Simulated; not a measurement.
Method: DFT PBE, scalar-relativistic, plane waves, PAW. Settings: cutoff 420 eV, Γ-centred meshes spaced at most about 0.3 Å⁻¹, and about 0.25 Å⁻¹ or finer for metals (2π included), Gaussian smearing. No spin polarisation.

These are static total energies at zero pressure.

Two forms of Zn₄SO₃ were relaxed alike.

A. Space group P4/mmm (No. 123), tetragonal, a = 3.324 Å, c = 8.692 Å. Zn on a site of symmetry 4mm is surrounded by 1 O at 1.96 Å, 4 O at 2.35 Å and 1 S at 2.38 Å; Zn on a site of symmetry 4/mmm has 2 O at 2.02 Å and 4 O at 2.35 Å; around Zn on a second site of symmetry 4/mmm lie 2 O at 2.33 Å and 4 S at 2.35 Å; S has 6 Zn at 2.35–2.38 Å; O on a site of symmetry 4/mmm has 2 Zn at 1.96 Å and 4 Zn at 2.35 Å; 1 more site not described.

B. Space group P3m1 (No. 156), trigonal, a = 3.424 Å, c = 11.101 Å. Zn on its first site is surrounded by 1 O at 1.99 Å and 3 S at 2.25 Å; Zn on its second site is surrounded by 4 O at 2.00–2.05 Å; around Zn on its third site lie 4 O at 2.00–2.06 Å; S has 4 Zn at 2.25–2.36 Å; O on its first site has 4 Zn at 1.99–2.06 Å; 3 more sites not described.

Question: Which would you expect to be lower, and how large is the difference?

Answer: B is lower, by 221 meV/atom. A has S and O ordered on rock salt sites, space group P4/mmm (No. 123), 12.0 Å³/atom and a gap of 0.40 eV on its mesh; B has S and O ordered on wurtzite sites, space group P3m1 (No. 156), 14.1 Å³/atom and no gap. Counting O or S atoms around Zn (for each partner element, those within 1.25 times its shortest distance or 1.15 times the sum of covalent radii, where it is the nearest in units of that sum or under 1.3; a plus sign parts groups by distance over the sum of covalent radii; a slash parts the counts of unlike sites), A has Zn 2+4/4+2 and B has Zn 4. The lower one is the more open, so pressure narrows the difference. Both come from invented guesses. The lowest form computed isn't among them: it has S and O ordered on zinc blende sites, space group P-4m2 (No. 115), 14.0 Å³/atom and lies 26 meV/atom below the best shown.

Kohn–Sham gaps at this level usually fall short of measured ones. The zero gap of P3m1 may come from the functional, which often closes small gaps. Cells relaxed within their symmetry can be saddle points. Some structure types and database cells were kept out of the candidates from the start, so a known form may be missing.
